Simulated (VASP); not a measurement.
Crystal: CuPt.

```
Cu Pt
1.0
     2.77261    0.00000    0.00000
     0.00000    2.77261    0.00000
     0.00000    0.00000    7.19640
Cu Pt
2 2
Cartesian
  0.0000 1.3863 2.8045
  1.3863 0.0000 4.3919
  0.0000 1.3863 6.1713
  1.3863 0.0000 1.0251
```

The cell was built by a generator and needn't be a form met in nature.

- Program: VASP 6.6.1
- Task: relaxation of cell and atoms
- Functional: RPBE
- Potentials or basis: VASP PAW PBE potentials, release 64 (Cu, Pt)
- Cutoff: 600 eV
- k mesh: 7 × 7 × 3
- Occupations: fermi-dirac, width 0.05 eV
- Spin: no spin polarisation

At the start: pressure 4.5 GPa; volume 13.83 Å³/atom.

Problem. How do energy, volume and symmetry change on relaxing?

Solution. Over 15 steps the energy falls by 7.4 meV/atom and the volume is 14.20 Å³/atom (+2.7 %); space group P4/nmm (No. 129, to 0.05 Å).

The path:
```csv
step,energy change (eV),largest force (eV/Å),pressure (GPa),volume (Å³)
1,0.0000,0.0251,4.46,55.32
2,0.0100,0.1524,-5.32,58.46
3,-0.0193,0.0595,-0.10,56.69
4,-0.0193,0.0619,-0.33,56.73
5,-0.0234,0.0573,-0.32,56.75
6,-0.0290,0.0442,-0.12,56.78
7,-0.0291,0.0433,-0.08,56.78
8,-0.0294,0.0155,0.30,56.70
9,-0.0294,0.0159,0.28,56.70
10,-0.0295,0.0080,-0.08,56.80
11,-0.0295,0.0071,0.04,56.78
12,-0.0295,0.0064,0.05,56.79
13,-0.0295,0.0065,0.03,56.80
14,-0.0295,0.0063,0.00,56.80
15,-0.0295,0.0024,0.00,56.80
```

Final structure:
```cif
data_structure
_symmetry_space_group_name_H-M 'P 1'
_symmetry_Int_Tables_number 1
_cell_length_a 2.7622
_cell_length_b 2.7622
_cell_length_c 7.4449
_cell_angle_alpha 90.000
_cell_angle_beta 90.000
_cell_angle_gamma 90.000
_cell_volume 56.80
loop_
_atom_site_label
_atom_site_type_symbol
_atom_site_fract_x
_atom_site_fract_y
_atom_site_fract_z
_atom_site_occupancy
Cu1 Cu 0.00000 0.50000 0.38765 1
Cu2 Cu 0.50000 0.00000 0.61235 1
Pt1 Pt 0.00000 0.50000 0.85916 1
Pt2 Pt 0.50000 0.00000 0.14084 1
```

Caveat: the PAW data sets were made with another functional, which shifts forces and pressure a little.

Run time: the RPBE cell relaxation behind this (4 atoms in its input) needed 4.1 min of wall time on one MPI rank of AMD EPYC 9R45 (Zen 5). Command: `mpirun -np 1 vasp_std > vasp.out`. The host was shared with other jobs, which can slow a run.
